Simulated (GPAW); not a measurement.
# PdAu (Fm-3m) in GPAW: optical spectrum with PBE

Aim: the optical spectrum of PdAu with PBE.

Program: GPAW 26.7.0. These are calculated values, not measurements. Logs are shortened: lines on timing, memory, paths and dates and some standing lists are left out, and cuts for length are marked. The log counts tension as positive stress, the text compression.

**1. The structure**

The structure is cubic, space group Fm-3m (No. 225). The conventional cell has a = 4.770 Å, b = 4.770 Å, c = 4.770 Å, α = 90.00°, β = 90.00°, γ = 90.00°. Around Pd (site symmetry m-3m) lie 6 Au at 2.38 Å. Around Au (site symmetry m-3m) lie 6 Pd at 2.38 Å.

The cell was built by a generator and needn't be a form met in nature.

**2. Optical spectrum, PBE**

File run.py:

```python
from ase import Atoms
from ase.dft.bandgap import bandgap
from ase.io import write
from gpaw import GPAW, PW
from gpaw.response.df import DielectricFunction

atoms = Atoms(['Pd', 'Au'],
              cell=[[0.0, 2.3848969411, 2.3848969411],
                    [2.3848969411, 0.0, 2.3848969411],
                    [2.3848969411, 2.3848969411, 0.0]],
              scaled_positions=[[0.0, 0.0, 0.0],
                                [0.5, 0.5, 0.5]],
              pbc=True)

calc = GPAW(mode=PW(450),
            xc='PBE',
            kpts={'size': (8, 8, 8), 'gamma': True},
            occupations={'name': 'fermi-dirac', 'width': 0.05},
            nbands=26,
            convergence={'density': 1e-06},
            maxiter=150,
            txt='gpaw.txt')
atoms.calc = calc
energy = atoms.get_potential_energy()
calc.write('gs.gpw')
write('result.traj', atoms)
print(f'Energy: {energy:.6f} eV')
print('Fermi level:', round(calc.get_fermi_level(), 4), 'eV')
print(f'Gap: {bandgap(calc)[0]:.4f} eV, direct: {bandgap(calc, direct=True)[0]:.4f} eV')

dense = calc.fixed_density(kpts={'size': (24, 24, 24), 'gamma': True},
                           nbands=40, convergence={'bands': 34, 'eigenstates': 1e-7},
                           update_fermi_level=True, txt='dense.txt')
dense.write('dense.gpw', mode='all')

df = DielectricFunction('dense.gpw', frequencies={'type': 'nonlinear', 'domega0': 0.05, 'omega2': 10},
                        eta=0.1, ecut=50, nbands=34, rate='eta', txt='df.txt')
for direction in ['x']:
    df.get_dielectric_function(xc='RPA', direction=direction, filename=f'df_{direction}.csv')
```

Potentials or basis: GPAW PAW data sets (gpaw-data 1.2.1), pw.

Run with:

```console
OMP_NUM_THREADS=1 python run.py
```

gpaw.txt:

```text
__  _  _
 | _ |_)|_||  |
 |__||  | ||/\| - 26.7.0

Input parameters:
  mode=PW(ecut=450.00000000000006),
  convergence={'density': 1e-06},
  kpts=MonkhorstPack(size=(8, 8, 8), gamma=True),
  maxiter=150,
  nbands=26,
  occupations=Occupations(name='fermi-dirac', width=0.05),
  xc=XC(name='PBE')

Diagonalizing LCAO Hamiltonian
Converting LCAO to pw mode

               Au

       Pd

Atoms  # Å, Bohr magnetons
|   | symbol |        x |        y |        z |    initial magnetic moments |
|---|--------|----------|----------|----------|-----------------------------|
| 0 |     Pd | 0.000000 | 0.000000 | 0.000000 | ( 0.0000,  0.0000,  0.0000) |
| 1 |     Au | 2.384897 | 2.384897 | 2.384897 | ( 0.0000,  0.0000,  0.0000) |

Unit cell  # Å
| periodic |        x |        y |        z |  lengths |    angles |
|----------|----------|----------|----------|----------|-----------|
|      yes | 0.000000 | 2.384897 | 2.384897 | 3.372754 | 60.000000 |
|      yes | 2.384897 | 0.000000 | 2.384897 | 3.372754 | 60.000000 |
|      yes | 2.384897 | 2.384897 | 0.000000 | 3.372754 | 60.000000 |

Number of symmetries: 48
Symmetry operations  # r_c * U_cc + t_c -> r_c
|    | kind |            matrix            |
|----|------|------------------------------|
|  0 |  σ   |  1, 0, 0,  1, 0,-1,  1,-1, 0 |
|  1 |  C2  |  1, 0, 0,  1,-1, 0,  1, 0,-1 |
|  2 |  E   |  1, 0, 0,  0, 1, 0,  0, 0, 1 |
|  3 |  σ   |  1, 0, 0,  0, 0, 1,  0, 1, 0 |
|  4 |  C4  |  1, 0,-1,  1, 0, 0,  1,-1, 0 |
|  5 |  S6  |  1, 0,-1,  1,-1, 0,  1, 0, 0 |
|  6 |  σ   |  1, 0,-1,  0, 1,-1,  0, 0,-1 |
|  7 |  C3  |  1, 0,-1,  0, 0,-1,  0, 1,-1 |
|  8 |  S6  |  1,-1, 0,  1, 0, 0,  1, 0,-1 |
|  9 |  C4  |  1,-1, 0,  1, 0,-1,  1, 0, 0 |
| 10 |  C3  |  1,-1, 0,  0,-1, 1,  0,-1, 0 |
| 11 |  σ   |  1,-1, 0,  0,-1, 0,  0,-1, 1 |
| 12 |  σ   |  0, 1, 0,  1, 0, 0,  0, 0, 1 |
| 13 |  C4  |  0, 1, 0,  0, 1,-1, -1, 1, 0 |
| 14 |  C3  |  0, 1, 0,  0, 0, 1,  1, 0, 0 |
| 15 |  S6  |  0, 1, 0, -1, 1, 0,  0, 1,-1 |
| 16 |  C2  |  0, 1,-1,  1, 0,-1,  0, 0,-1 |
| 17 |  σ   |  0, 1,-1,  0, 1, 0, -1, 1, 0 |
| 18 |  S4  |  0, 1,-1,  0, 0,-1,  1, 0,-1 |
| 19 |  C4  |  0, 1,-1, -1, 1, 0,  0, 1, 0 |
| 20 |  C3  |  0, 0, 1,  1, 0, 0,  0, 1, 0 |
| 21 |  σ   |  0, 0, 1,  0, 1, 0,  1, 0, 0 |
| 22 |  S6  |  0, 0, 1,  0,-1, 1, -1, 0, 1 |
| 23 |  C4  |  0, 0, 1, -1, 0, 1,  0,-1, 1 |
| 24 |  S4  |  0, 0,-1,  1, 0,-1,  0, 1,-1 |
| 25 |  C3  |  0, 0,-1,  0, 1,-1,  1, 0,-1 |
| 26 |  C2  |  0, 0,-1,  0,-1, 0, -1, 0, 0 |
| 27 |  S6  |  0, 0,-1, -1, 0, 0,  0,-1, 0 |
| 28 |  S4  |  0,-1, 1,  1,-1, 0,  0,-1, 0 |
| 29 |  C4  |  0,-1, 1,  0, 0, 1, -1, 0, 1 |
| 30 |  C2  |  0,-1, 1,  0,-1, 0,  1,-1, 0 |
| 31 |  σ   |  0,-1, 1, -1, 0, 1,  0, 0, 1 |
| 32 |  C3  |  0,-1, 0,  1,-1, 0,  0,-1, 1 |
| 33 |  S6  |  0,-1, 0,  0, 0,-1, -1, 0, 0 |
| 34 |  S4  |  0,-1, 0,  0,-1, 1,  1,-1, 0 |
| 35 |  C2  |  0,-1, 0, -1, 0, 0,  0, 0,-1 |
| 36 |  C2  | -1, 1, 0,  0, 1, 0,  0, 1,-1 |
| 37 |  S6  | -1, 1, 0,  0, 1,-1,  0, 1, 0 |
| 38 |  S4  | -1, 1, 0, -1, 0, 1, -1, 0, 0 |
| 39 |  C3  | -1, 1, 0, -1, 0, 0, -1, 0, 1 |
| 40 |  S6  | -1, 0, 1,  0, 0, 1,  0,-1, 1 |
| 41 |  C2  | -1, 0, 1,  0,-1, 1,  0, 0, 1 |
| 42 |  C3  | -1, 0, 1, -1, 1, 0, -1, 0, 0 |
| 43 |  S4  | -1, 0, 1, -1, 0, 0, -1, 1, 0 |
| 44 |  C2  | -1, 0, 0,  0, 0,-1,  0,-1, 0 |
| 45 |  i   | -1, 0, 0,  0,-1, 0,  0, 0,-1 |
| 46 |  σ   | -1, 0, 0, -1, 1, 0, -1, 0, 1 |
| 47 |  C2  | -1, 0, 0, -1, 0, 1, -1, 1, 0 |

BZ-sampling:
  Number of BZ points: 512
  Number of IBZ points: 29

  Monkhorst-Pack size: [8, 8, 8]
  Monkhorst-Pack shift: [0.0625, 0.0625, 0.0625]

K-points  # in reciprocal-cell coordinates
|     |                                coordinates |     weight |
|-----|--------------------------------------------|------------|
|   0 | (  0.00000000,   0.00000000,   0.00000000) | 0.00195312 |
|   1 | (  0.12500000,   0.12500000,   0.00000000) | 0.01171875 |
|   2 | (  0.12500000,   0.12500000,   0.12500000) | 0.01562500 |
|   3 | (  0.25000000,   0.12500000,   0.12500000) | 0.02343750 |
|   4 | (  0.25000000,   0.25000000,   0.00000000) | 0.01171875 |
|   5 | (  0.25000000,   0.25000000,   0.12500000) | 0.04687500 |
|   6 | (  0.25000000,   0.25000000,   0.25000000) | 0.01562500 |
|   7 | (  0.37500000,   0.25000000,  -0.37500000) | 0.04687500 |
|   8 | (  0.37500000,   0.25000000,   0.12500000) | 0.04687500 |
|   9 | (  0.37500000,   0.25000000,   0.25000000) | 0.04687500 |
| ... |                                            |            |
|  28 | (  0.50000000,   0.50000000,   0.50000000) | 0.00781250 |

Plane wave coefficients: 609
Cutoff: 450.00000000000006 eV

Spin-components: 1 (collinear spins)
Bands:           26
Projectors:      12
Spin-degeneracy: 2
Datatype:        complex128

Parallelization:
  kpt:    1
  domain: 1
  band:   1

Density:
  Valence electrons: 27.0
  Components: 1
  Grid points: [18 18 18]
  Charge: 0.0  # |e|

Potential:
  Grid points: [18 18 18]

species:
  Pd:
    name:    Palladium
    Z:       46.0
    valence: 16
    core:    30
    charge:  0.0  # [|e|]
    compensation charges:
      type: gauss
      rc: 0.38  # [Å]
      lmax: 2
    cutoffs:
      filter: 2.38  # [Å]
      core: 2.28  # [Å]
    projectors
    | kind |    occ | energy [eV] | rcut [Å] |
    |------|--------|-------------|----------|
    |   5s |  0.000 |      -3.315 |    1.228 |
    |   4p |  6.000 |     -51.209 |    1.360 |
    |   5p |  0.000 |      -0.314 |    1.360 |
    |   4d | 10.000 |      -4.047 |    1.228 |
    |    s |        |      23.896 |    1.228 |
    |    d |        |      23.165 |    1.228 |

    Using partial waves for Pd as LCAO basis

  Au:
    name:    Gold
    Z:       79.0
    valence: 11
    core:    68
    charge:  0.0  # [|e|]
    compensation charges:
      type: gauss
      rc: 0.42  # [Å]
      lmax: 2
    cutoffs:
      filter: 2.33  # [Å]
      core: 2.81  # [Å]
    projectors
    | kind |    occ | energy [eV] | rcut [Å] |
    |------|--------|-------------|----------|
    |   6s |  1.000 |      -5.728 |    1.323 |
    |   6p |  0.000 |      -0.775 |    1.323 |
    |   5d | 10.000 |      -6.891 |    1.323 |
    |    s |        |      21.484 |    1.323 |
    |    p |        |      26.436 |    1.323 |
    |    d |        |      20.321 |    1.323 |

    Using partial waves for Au as LCAO basis

Reference energy: -653825.761827  # eV

eigensolver:
  PPCG
  Converge bands: occupied
  niter=2

density mixing:
  MSR1-Mixer
  Pratt-step length: 0.05
  Maximum mixing coefficient: 0.75
  Old densities: 10
  SVD Regularization: 0.005
  Good broyden scale: 1.0
  Trust region scale: 1.0
  Backstep threshold: 4.0
  History deletion threshold: 6.0
  Fourier metric: weight=20.0, sigma=0.015

occupation numbers:
  Fermi-Dirac:
    width: 0.0500  # eV

poisson solver:
  ecut: 3600.0000000000005  # eV

xc functional:
  name: PBE with 2 nearest neighbor stencil

convergence criteria:
- Maximum integral of absolute [dens]ity change: 1e-06 electrons / valence electron
- Maximum [total energy] change in last 3 cyles: 0.0005 eV / valence electron
- Maximum integral of absolute [eigenst]ate change: 4e-08 eV^2 / valence electron
maximum number of iterations: 150

SCF iterations
|iter     | |      energy | eigst |  dens |
|---------|-|-------------|-------|-------|
|iter:   1| |   -4.994829 | -0.04 |       |
|iter:   2| |   -4.665116 | -2.51 | -1.07 |
|iter:   3| |   -3.749743 | -1.67 | -1.12 |
|iter:   4| |   -3.697220 | -2.98 | -1.84 |
|iter:   5| |   -3.689775 | -3.71 | -2.39 |
|iter:   6| |   -3.689041c| -4.45 | -2.85 |
|iter:   7| |   -3.689053c| -5.32 | -3.40 |
|iter:   8| |   -3.689062c| -6.25 | -3.76 |
|iter:   9| |   -3.689062c| -7.60c| -4.94 |
|iter:  10| |   -3.689062c| -7.88c| -5.09 |
|iter:  11| |   -3.689062c| -8.95c| -6.62c|

Converged in 11 steps
Energy contributions relative to reference atoms: (reference = -653825.761827)

Energy contributions:
  Kinetic:          68.474975
  Coulomb:         -62.594563
  Zero:              0.005411
  External:          0.000000
  Xc:               -9.573137
  Entropy:          -0.003497
  Spinorbit:         0.000000
  ----------------------------
  Free energy:      -3.690811
  Extrapolated:     -3.689062

dipole moment: (-14.103849, -14.103849, -14.103849)  # |e|*Ang

Fermi level: 12.592
Eigenvalues  # (at kpt = [0.000, 0.000, 0.000])
| band index |      eig [eV] | occ [0-2] |
|------------|---------------|-----------|
|          0 |       -37.896 |     2.000 |
|        ... |               |           |
|          4 |         4.594 |     2.000 |
|          5 |         4.594 |     2.000 |
|          6 |         5.397 |     2.000 |
|          7 |         5.397 |     2.000 |
|          8 |         5.397 |     2.000 |
|          9 |        12.155 |     2.000 |
[... 8 lines left out ...]
|         18 |        30.886 |     0.000 |
|         19 |        30.886 |     0.000 |
|        ... |               |           |
|         25 |        38.988 |     0.000 |

No gap
No difference between direct/indirect transitions
# Writing to gs.gpw (mode='')
```

stdout:

```text
Energy: -3.689062 eV
Fermi level: 12.592 eV
Gap: 0.0000 eV, direct: 0.0000 eV
```

It took 8.7 min on 1 thread of Arm Neoverse V2, shared host; peak memory 0.54 GiB.

What came out:

| Property | Result |
| --- | --- |
| Free energy | -3.6908 eV |
| Band gap on the k mesh | none (metal or under the smearing width) |

Dielectric function (mean over the directions given):
```tsv
energy (eV)	real part	imaginary part
0.77	-132.11	49.23
1.43	-39.67	30.30
2.00	-24.80	14.61
2.66	-11.40	8.46
3.30	-7.98	8.77
3.89	-4.98	6.28
4.51	-4.32	6.25
5.16	-3.34	4.53
5.76	-2.21	3.84
6.39	-1.66	4.31
7.04	-1.62	3.69
7.63	-1.32	3.52
8.25	-1.18	3.36
8.89	-1.35	2.74
9.56	-0.96	2.15
10.16	-0.78	1.94
10.78	-0.53	1.89
11.41	-0.42	1.75
12.08	-0.27	1.62
12.65	-0.20	1.45
13.36	-0.04	1.35
13.97	0.13	1.24
14.61	0.18	1.15
15.26	0.26	1.07
15.94	0.50	1.05
16.64	0.68	1.08
17.36	0.70	1.23
18.12	0.75	1.40
18.90	0.53	1.42
19.87	0.42	1.27
```

Caveat: the intraband term hangs on this k mesh; the long-wavelength limit can be off by several per cent where d states take part; independent-particle spectra lack excitons.
